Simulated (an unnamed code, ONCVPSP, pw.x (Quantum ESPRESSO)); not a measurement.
# Equation-of-state test of one ONCV potential (beryllium (Be))

```json
{
  "Element": "Be (Z = 4)",
  "Generator": "ONCVPSP 4.0.1.1 (patched build)",
  "Type": "optimised norm-conserving Vanderbilt (ONCV)",
  "Functional": "PBE",
  "Relativity": "scalar-relativistic",
  "Frozen core": "[He]",
  "Valence charge": "2",
  "Reference configuration": "2s1.5 2p0.5",
  "Partial waves": "2s: rc 2.15 bohr, ncon 4, nbas 7, qcut 2.4 1/bohr, 2 projectors, debl 2.1 Ha; 2p: rc 4.00 bohr, ncon 5, nbas 10, qcut 2.8 1/bohr, 1 projector",
  "Local potential": "polynomial inside 2.05 bohr (lpopt 1, dvloc0 0 Ha)",
  "Core correction": "none"
}
```

Atomic tests: cutoffs needed: 8.7 Ha and 23 Ha (the cutoffs (Ha) at which the residual kinetic energy of the hardest occupied pseudo-wave falls to 1 and 0.1 mHa per electron); ghost test: no bound ghost flagged; no localised positive-energy state flagged; largest excitation error: -116 meV (all-electron minus pseudo) for 2s0 2p1, out of 4 test configurations.

Crystal test: fcc Be in pw.x 7.5, no spin, 18³ k-points, Fermi–Dirac smearing 0.01 Ry, cutoffs 55/220 Ry. The reference is all-electron LAPW (unnamed code) with the same functional, mesh and smearing; V0 and B0 come from Birch–Murnaghan fits to the pressures at five volumes. Errors are pseudo minus all-electron; Δ is the rms difference of the E(V) curves that follow from these fits, minima aligned, over ±6 % about the mean V0. Mesh and smearing are coarse, so the numbers serve the comparison and aren't converged zero-temperature values; the lattice is a test structure that the element need not adopt.

```tsv
V (Å³/atom)	P all-electron (GPa)	P pseudo (GPa)
7.518	6.22	-48.97
7.716	2.75	-47.98
7.914	-0.36	-46.99
8.112	-3.15	-45.99
8.310	-5.65	-45.00
```

All-electron: a0 = 3.160 Å (V0 = 7.89 Å³/atom), B0 = 119.0 GPa.

Pseudopotential: mean pressure error (GPa): -46.95. The pressure does not cross zero within the volumes sampled, so no fit is given. The largest radius (4.00 bohr) exceeds half the bond length (2.11 bohr), so the spheres overlap, which is one possible source of error among others. This is a poor potential for the solid. The pseudo pressure rises with volume over the whole range, a mechanical instability.

At the middle volume, how do free energy and pressure move when the wave cutoff is lowered (ecutrho kept at four times it)?

| cutoff (Ry) | shift of F (meV/atom) | shift of P (GPa) |
| --- | --- | --- |
| 25 | +17.4 | +0.27 |
| 33 | +15.0 | -0.07 |
| 44 | +3.4 | -0.33 |

The run at the middle volume (195 k-points, 5 iterations) took about 4.9 s on one core of a shared host (Neoverse-N1, 64 threads, 124 GiB, load 54).
